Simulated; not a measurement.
# Relaxing an invented Ta5Si structure

All numbers below come from DFT PBE, scalar-relativistic, plane waves, PAW. Cutoff 420 eV, Gaussian smearing, Γ-centred meshes. Cell and atoms relax first on a coarse mesh, the cell is then made exact in the group found at 0.06 to 0.08 Å, and last on a converged mesh; the steps can't lower the symmetry of their start. No spin polarisation.

This trial cell of Ta5Si was written down by chemical analogy (I422, No. 97). Its size is a guess.

```xyz
6
Lattice="-3.1000 3.1000 2.5000 3.1000 -3.1000 2.5000 3.1000 3.1000 -2.5000" Properties=species:S:1:pos:R:3 pbc="T T T"
Ta    0.0000    0.0000    2.5000
Ta    0.9920    4.0920    1.2500
Ta    2.1080    0.9920    1.2500
Ta   -0.9920    2.1080    1.2500
Ta    4.0920   -0.9920    1.2500
Si    0.0000    0.0000    0.0000
```

Formation energies are uncorrected and refer to the elements' standard structures at the same level.

**Question.** Which structure results?

**Answer.** The symmetry stays I422 (No. 97). The volume per atom grows by 11.4 %, from 16.0 to 17.8 Å³. The shortest distance goes from 2.50 Å (Ta–Si) to 2.63 Å (Ta–Si). Conventional cell: a = 6.374 Å, c = 5.269 Å. Around Ta on a site of symmetry 422 lie 2 Si at 2.63 Å and 8 Ta at 2.73 Å; Ta on a site of symmetry 2 has 2 Ta at 2.73 Å, 2 Si at 2.73 Å, 1 Ta at 2.90 Å, 2 Ta at 3.09 Å and 8 Ta at 3.34–3.38 Å; Si is surrounded by 10 Ta at 2.63–2.73 Å.

```yaml
crystal:
  lattice:
    - [-3.18717, 3.18717, 2.63465]
    - [3.18717, -3.18717, 2.63465]
    - [3.18717, 3.18717, -2.63465]
  atoms:
    - { symbol: Ta, position: [0.50000, 0.50000, 0.00000] }
    - { symbol: Ta, position: [0.91070, 0.41070, 0.82140] }
    - { symbol: Ta, position: [0.41070, 0.58930, 0.50000] }
    - { symbol: Ta, position: [0.58930, 0.08930, 0.17860] }
    - { symbol: Ta, position: [0.08930, 0.91070, 0.50000] }
    - { symbol: Si, position: [0.00000, 0.00000, 0.00000] }
```

**Question.** Give its energy and gap.

**Answer.**

| Quantity | Value |
| --- | --- |
| Formation energy | −0.03 eV/atom |
| Gap on the 8×8×8 mesh of the 6-atom cell | 0 eV (a metal) |

The formation energy is too near zero to say whether this cell lies below the elements.

The last run used Gaussian smearing of 0.10 eV. The k mesh leaves some 4 meV/atom of noise in the energy of each metallic cell. These runs have no spin–orbit coupling, which can matter for Ta. The cell is a metal run without spin; a magnetic state may lie lower. A structure relaxed within its symmetry needn't be a true minimum. Another cell of the same search, in P4/mmm, lies 173 meV/atom lower, so this cell isn't the stable form at this level.

Run times: 3 of the runs behind this (PBE cell relaxation; inputs of 6 atoms) needed 14 to 79 s of wall time each, on one thread of Intel Xeon Platinum 8488C (Sapphire Rapids). Launch command: `dft run input.yaml --threads 1 --pin off --max-ram 2560MiB --backend cpu --events-out ev --progress --plain --runs-dir out`. The hosts were shared with other jobs. The program was a development build.
